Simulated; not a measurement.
## Electric field gradients in CuH

```xyz
4
Lattice="2.8612 0.0000 0.0000 -1.4306 2.4779 0.0000 0.0000 0.0000 4.5740" Properties=species:S:1:pos:R:3 pbc="T T T"
Cu    0.0000    1.6519   -0.0109
Cu    1.4306    0.8260    2.2761
H     0.0000    1.6519    1.7307
H     1.4306    0.8260    4.0177
```

Atoms are numbered in the order listed.

The structure comes from a relaxation in the same program, started in the wurtzite type, and has space group P6_3mc. Whether it is a known phase or the ground state wasn't checked.

Levels of theory: DFT, PBE, all-electron PAW with datasets made for the crystal, scalar-relativistic; DFT, PBE, PAW with the program's default frozen-core files, scalar-relativistic.

For the crystal-made all-electron datasets (AE datasets): a Γ-centred 12×12×7 k mesh, Fermi–Dirac smearing of 0.05 eV, cutoff 400 eV (chosen by the program for this cell), no spin polarisation. PAW takes a cutoff of 420 eV at this cell. The runs share mesh, smearing and spin set-up.

Vzz is the principal value of largest size of the traceless field-gradient tensor, in 10²¹ V/m², and η = (Vxx − Vyy)/Vzz with |Vzz| ≥ |Vyy| ≥ |Vxx|.

| site | site symmetry | Vzz (η), AE datasets | Vzz (η), PAW |
| --- | --- | --- | --- |
| Cu1 | 3m. | 0.42 (η = 0.00) | 0.39 (η = 0.00) |
| H3 | 3m. | -0.04 (η = 0.00) | -0.04 (η = 0.00) |

Timing: of two timed runs behind this (inputs of 4 atoms), the shorter took 37 s of wall time and the longer 40 s, on one thread (processor not recorded). The program was a development build.
